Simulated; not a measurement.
All numbers below come from DFT PBE, scalar-relativistic, plane waves, PAW. Cutoff 420 eV, Γ-centred meshes of about 0.25 Å⁻¹ or finer for metals and 0.3 Å⁻¹ for insulators (2π included), Gaussian smearing. No spin polarisation.

These relaxed cells of TiMo4 all derive from the bcc lattice, more or less distorted, and differ in how Ti and Mo are arranged on its sites.

Cell 1.

```xyz
5
Lattice="6.4581 -2.2212 0.0000 6.4581 2.2212 0.0000 -0.3896 0.0000 2.7525" Properties=species:S:1:pos:R:3 pbc="T T T"
Ti    0.0000    0.0000    0.0000
Mo   10.2604    0.0000    0.5733
Mo    4.9215    0.0000    1.6248
Mo    7.6051    0.0000    1.1277
Mo    2.2663    0.0000    2.1792
```

Cell 2.

```xyz
5
Lattice="-1.5780 1.5780 7.9289 1.5780 -1.5780 7.9289 1.5780 1.5780 -7.9289" Properties=species:S:1:pos:R:3 pbc="T T T"
Ti    0.0000    0.0000    0.0000
Mo    0.0000    0.0000    3.1412
Mo    0.0000    0.0000   12.7166
Mo    0.0000    0.0000    6.2941
Mo    0.0000    0.0000    9.5637
```

Cell 3.

```xyz
5
Lattice="2.2290 1.2869 4.5787 -2.2290 1.2869 4.5787 0.0000 -2.5738 4.5787" Properties=species:S:1:pos:R:3 pbc="T T T"
Ti    0.0000    0.0000    0.0000
Mo    0.0000    0.0000    2.7996
Mo    0.0000    0.0000    8.2183
Mo    0.0000    0.0000   10.9364
Mo    0.0000    0.0000    5.5177
```

Q: Rank the orderings by energy per atom.

A: Cell 3 (R-3m) is lowest; cell 2 (I4/mmm) lies 21 meV/atom higher and cell 1 (C2/m) lies 39 meV/atom higher. Cell 3, 15.8 Å³/atom, no gap on its mesh: around Ti lie 8 Mo at 2.74–2.80 Å and 6 Mo at 3.13 Å; Mo on its first site is surrounded by 7 Mo at 2.71–2.77 Å, 1 Ti at 2.80 Å, 3 Ti at 3.13 Å and 3 Mo at 3.18 Å; Mo on its second site is surrounded by 5 Mo at 2.70–2.72 Å, 3 Ti at 2.74 Å and 6 Mo at 3.18–3.19 Å. Cell 2, 15.8 Å³/atom, no gap on its mesh: around Ti lie 8 Mo at 2.77 Å, 2 Mo at 3.14 Å and 4 Ti at 3.16 Å; Mo on its first site is surrounded by 8 Mo at 2.69–2.77 Å, 1 Ti at 3.14 Å and 5 Mo at 3.15–3.16 Å; Mo on its second site has 4 Mo at 2.69 Å, 4 Ti at 2.77 Å and 6 Mo at 3.15–3.27 Å. Cell 1, 15.8 Å³/atom, no gap on its mesh: Ti is surrounded by 6 Mo at 2.72–2.74 Å, 2 Ti at 2.78 Å and 6 Mo at 3.14–3.15 Å; around Mo on its first site lie 7 Mo at 2.70–2.78 Å, 1 Ti at 2.72 Å, 5 Mo at 3.14–3.18 Å and 1 Ti at 3.14 Å; around Mo on its second site lie 6 Mo at 2.70–2.78 Å, 2 Ti at 2.74 Å, 2 Ti at 3.15 Å and 4 Mo at 3.16–3.22 Å.

For metals, differences of a few meV/atom aren't resolved. Trial moments fell under 0.15 μB along the way in C2/m and I4/mmm; another start might hold them. With atoms moved at random, cell 3 came back. Cell 1 and cell 2 had no clear such test and can be saddle points. Other orderings may lie lower. Some candidate types were left out of the draw beforehand, so a known form may be missing.

Wall-clock times, where recorded: PBE single point (2 runs, 5 atoms), 26 to 42 s each on one thread; PBE cell relaxation (3 runs, 5 atoms), 3.5 to 5.3 min each on one thread; PBE phonon run, 7.5 min on 3 threads. They ran on Arm Neoverse V2. Launch command of the longest: `dft run input.yaml --threads 3 --pin off --max-ram 7680MiB --backend cpu --events-out ev --progress --plain --runs-dir out`. The times give a sense of scale, and aren't a controlled comparison. The hosts were shared, and the program was a development build.
